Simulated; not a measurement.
Theory: DFT PBE, scalar-relativistic, plane waves, PAW. Settings: cutoff 420 eV, Γ-centred meshes spaced at most about 0.3 Å⁻¹, and about 0.25 Å⁻¹ or finer for metals (2π included), Gaussian smearing. Spin is collinear in cells that carry moments; the others ran without spin or lost their moments.

All energies are static (0 K, no zero-point motion).

Two forms of Ti3Sb2Se3 were relaxed alike.

A. (no moments)

```yaml
crystal:
  lattice:
    - [7.43003, 0.00000, 0.00000]
    - [-3.71501, 6.43459, 0.00000]
    - [0.00000, 0.00000, 3.48572]
  atoms:
    - { symbol: Ti, position: [0.63807, 0.81903, 0.00000] }
    - { symbol: Ti, position: [0.18097, 0.81903, 0.00000] }
    - { symbol: Ti, position: [0.18097, 0.36193, 0.00000] }
    - { symbol: Sb, position: [0.00000, 0.00000, 0.50000] }
    - { symbol: Sb, position: [0.66667, 0.33333, 0.00000] }
    - { symbol: Se, position: [0.03585, 0.51792, 0.50000] }
    - { symbol: Se, position: [0.48208, 0.51792, 0.50000] }
    - { symbol: Se, position: [0.48208, 0.96415, 0.50000] }
```

B. (parallel moments up to 0.5 μB)

```yaml
crystal:
  lattice:
    - [8.31468, 0.00000, 0.00000]
    - [-4.15734, 7.20072, 0.00000]
    - [0.00000, 0.00000, 5.52023]
  atoms:
    - { symbol: Ti, position: [0.62910, 0.62910, 0.25000] }
    - { symbol: Ti, position: [0.00000, 0.37090, 0.25000] }
    - { symbol: Ti, position: [0.37090, 0.00000, 0.25000] }
    - { symbol: Ti, position: [0.00000, 0.62910, 0.75000] }
    - { symbol: Ti, position: [0.37090, 0.37090, 0.75000] }
    - { symbol: Ti, position: [0.62910, 0.00000, 0.75000] }
    - { symbol: Sb, position: [0.33333, 0.66667, 0.00000] }
    - { symbol: Sb, position: [0.33333, 0.66667, 0.50000] }
    - { symbol: Sb, position: [0.66667, 0.33333, 0.50000] }
    - { symbol: Sb, position: [0.66667, 0.33333, 0.00000] }
    - { symbol: Se, position: [0.73127, 0.00000, 0.25000] }
    - { symbol: Se, position: [0.26873, 0.26873, 0.25000] }
    - { symbol: Se, position: [0.00000, 0.73127, 0.25000] }
    - { symbol: Se, position: [0.73127, 0.73127, 0.75000] }
    - { symbol: Se, position: [0.26873, 0.00000, 0.75000] }
    - { symbol: Se, position: [0.00000, 0.26873, 0.75000] }
```

Problem. Which is lower in energy, and by how much?

Solution. A is lower, by 99 meV/atom. A has space group P-6m2 (No. 187), 20.8 Å³/atom and no gap on its mesh; B has space group P6_3/mcm (No. 193), 20.7 Å³/atom and no gap. Counting Sb or Se atoms around Ti (for each partner element, those within 1.25 times its shortest distance or 1.15 times the sum of covalent radii, where it is the nearest in units of that sum or under 1.3), A has Ti 6 and B has Ti 9. B holds Sb–Sb chains (shortest 2.76 Å); in A the shortest Sb–Sb distance is 3.49 Å. Their magnetic states differ too. In A, Ti has 4 Se at 2.61 Å, 2 Sb at 2.91 Å, 4 Ti at 3.40–3.49 Å and 2 Sb at 3.72 Å; Sb on its first site is surrounded by 6 Ti at 2.91 Å, 2 Sb at 3.49 Å and 6 Se at 3.72 Å; around Se lie 4 Ti at 2.61 Å, 2 Sb at 2.95 Å, 4 Se at 3.32–3.49 Å and 2 Sb at 3.72 Å; 1 more site not described. In B, Ti has 5 Se at 2.76–3.00 Å, 4 Sb at 2.97 Å and 2 Ti at 3.50 Å; Sb has 2 Sb at 2.76 Å, 6 Ti at 2.97 Å and 6 Se at 3.37 Å; Se is surrounded by 5 Ti at 2.76–3.00 Å and 4 Sb at 3.37 Å. Both come from invented guesses. The lowest form computed isn't among them: it has space group P-3m1 (No. 164), 22.8 Å³/atom and lies 147 meV/atom below the best shown.

These runs have no spin–orbit coupling, which can matter for Sb. Another magnetic order may lie lower. Cells relaxed within their symmetry can be saddle points. Some types were kept out of the candidates beforehand, so the set may lack a known form.
